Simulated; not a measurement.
# Lattice vibrations of SrBr2 at Γ

These are results of an electronic-structure code, DFT PBE, scalar-relativistic, plane waves, PAW, not measurements. Cutoff 420 eV, 2×4×4 k-points (Γ-centred), fixed occupations. No spin polarisation. Phonons by linear response, acoustic sum rule imposed.

The cell, relaxed at this level:
```
CELL_PARAMETERS angstrom
15.61464 0.00000 0.00000
0.00000 3.72066 3.70399
0.00000 -3.72066 3.70399
ATOMIC_POSITIONS crystal
Sr 0.13258 0.41799 0.16983
Sr 0.63258 0.66983 0.91799
Sr 0.86742 0.16983 0.41799
Sr 0.36742 0.91799 0.66983
Br 0.26739 0.92143 0.16711
Br 0.73261 0.16711 0.92143
Br 0.23261 0.42143 0.66711
Br 0.76739 0.66711 0.42143
Br 0.95474 0.39982 0.92090
Br 0.45474 0.42090 0.89982
Br 0.04526 0.92090 0.39982
Br 0.54526 0.89982 0.42090
```

It was reached by relaxing an invented guess, and it needn't be the stable form of this composition. Modes under 40 cm⁻¹ are poorly fixed.

(1) Is this structure stable against zone-centre distortions?

(2) List the optical modes at Γ without the LO field (i marks imaginary ones).

## Answers

(1) Yes, at Γ: no optical mode is imaginary. Strains and other wave vectors aren't tested by this run.

(2)
```
frequency (THz)  degeneracy  IR intensity of the level ((D/Å)²/amu)
           0.71           1                                    0.08
           0.71           1                                    0.00
           0.85           1                                    0.01
           0.86           1                                    0.02
           1.31           1                                    0.01
           1.42           1                                    0.01
           1.51           1                                    0.11
           1.61           1                                    0.00
           1.65           1                                    1.76
           1.78           1                                    2.29
           1.98           1                                    0.00
           2.00           1                                    1.16
           2.14           1                                    0.00
           2.17           1                                    0.94
           2.31           1                                    0.16
           2.45           1                                    0.02
           2.54           1                                    0.45
           2.71           1                                    0.00
           2.72           1                                    1.36
           2.74           1                                    2.69
           2.87           1                                    0.49
           2.90           1                                    0.00
           3.23           1                                    0.00
           3.29           1                                    5.73
           3.36           1                                    0.46
           3.78           1                                    3.88
           4.09           1                                    3.89
           4.11           1                                    4.06
           4.27           1                                    0.55
           4.53           1                                    0.00
           4.55           1                                    0.08
           4.79           1                                    0.00
           5.08           1                                    0.31
```

Timing: the PBE phonon run behind this took 4.3 min (wall time) on 4 threads of Arm Neoverse V2, with a peak memory of 3.1 GiB. The command was `dft run input.yaml --threads 4 --pin off --max-ram 8192MiB --backend cpu --events-out ev --progress --plain --runs-dir out`. The host was shared, so the time is rough. The program was a development build.
